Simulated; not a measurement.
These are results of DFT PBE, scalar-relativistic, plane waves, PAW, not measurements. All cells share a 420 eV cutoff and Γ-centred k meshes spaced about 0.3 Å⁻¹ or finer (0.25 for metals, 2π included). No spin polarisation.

Temperature and zero-point effects are left out.

Compare these two cells of Zr4GeIr2, each relaxed at this level.

A.

```cif
data_structure
_symmetry_space_group_name_H-M 'P-3m1'
_symmetry_Int_Tables_number 164
_cell_length_a 3.7352
_cell_length_b 3.7352
_cell_length_c 12.6127
_cell_angle_alpha 90.000
_cell_angle_beta 90.000
_cell_angle_gamma 120.000
_cell_volume 152.39
loop_
_atom_site_label
_atom_site_type_symbol
_atom_site_symmetry_multiplicity
_atom_site_Wyckoff_symbol
_atom_site_fract_x
_atom_site_fract_y
_atom_site_fract_z
_atom_site_occupancy
Zr1 Zr 2 d 0.66667 0.33333 0.37163 1
Zr2 Zr 2 d 0.33333 0.66667 0.89011 1
Ge1 Ge 1 b 0.00000 0.00000 0.50000 1
Ir1 Ir 2 c 0.00000 0.00000 0.23011 1
```

B.

```cif
data_structure
_symmetry_space_group_name_H-M 'P4/mmm'
_symmetry_Int_Tables_number 123
_cell_length_a 4.4653
_cell_length_b 4.4653
_cell_length_c 7.1041
_cell_angle_alpha 90.000
_cell_angle_beta 90.000
_cell_angle_gamma 90.000
_cell_volume 141.65
loop_
_atom_site_label
_atom_site_type_symbol
_atom_site_symmetry_multiplicity
_atom_site_Wyckoff_symbol
_atom_site_fract_x
_atom_site_fract_y
_atom_site_fract_z
_atom_site_occupancy
Zr1 Zr 4 i 0.00000 0.50000 0.26412 1
Ge1 Ge 1 c 0.50000 0.50000 0.00000 1
Ir1 Ir 1 a 0.00000 0.00000 0.00000 1
Ir2 Ir 1 d 0.50000 0.50000 0.50000 1
```

Question: Which form is favoured at zero pressure, and by what margin per atom?

Answer: B is lower, by 87 meV/atom. A has space group P-3m1 (No. 164), 21.8 Å³/atom and no gap on its mesh; B has space group P4/mmm (No. 123), 20.2 Å³/atom and no gap. Counting Ir or Zr atoms around Ge (for each partner element, those within 1.25 times its shortest distance or 1.15 times the sum of covalent radii, where it is the nearest in units of that sum or under 1.3; a plus sign parts groups by distance over the sum of covalent radii), A has Ge 6 and B has Ge 8+6. The denser one is the lower, and pressure would at first widen the difference. In A, Zr on its first site has 3 Ge at 2.70 Å, 3 Ir at 2.80 Å, 1 Zr at 3.30 Å and 9 Zr at 3.74–3.89 Å; Ge has 6 Zr at 2.70 Å; Ir has 3 Zr at 2.64 Å and 3 Zr at 2.80 Å; 1 more site not described. In B, around Zr lie 4 Ir at 2.79–2.92 Å, 2 Ge at 2.92 Å, 4 Zr at 3.16 Å, 1 Zr at 3.35 Å and 1 Zr at 3.75 Å; around Ge lie 8 Zr at 2.92 Å, 4 Ir at 3.16 Å and 2 Ir at 3.55 Å; around Ir on its first site lie 8 Zr at 2.92 Å and 4 Ge at 3.16 Å; 1 more site not described. Both come from trial cells of a structure search, whose lowest cell (Pm, 20.9 Å³/atom) lies 107 meV/atom below the lower of the two.

Spin–orbit coupling, which can matter for Ir, is left out. Trial moments fell under 0.15 μB along the way in P-3m1 and P4/mmm; another start might hold them. With atoms moved at random, B (by 107 meV/atom) fell into a lower structure and A came back. Some candidate types were left out of the draw beforehand, so a known form may be missing.

Wall time of the runs, where recorded: PBE single point (2 runs, 7 atoms), 47 to 52 s each on one thread; PBE cell relaxation (3 runs, 7 atoms), 2.5 to 6.4 min each on one thread; PBE phonon run, 18 min on 3 threads. They ran on Intel Xeon at 2.7 GHz. Launch command of the longest: `dft run input.yaml --threads 3 --pin off --max-ram 7680MiB --backend cpu --events-out ev --progress --plain --runs-dir out`. The times give a sense of scale, and aren't a controlled comparison. The hosts were shared, and the program was a development build.
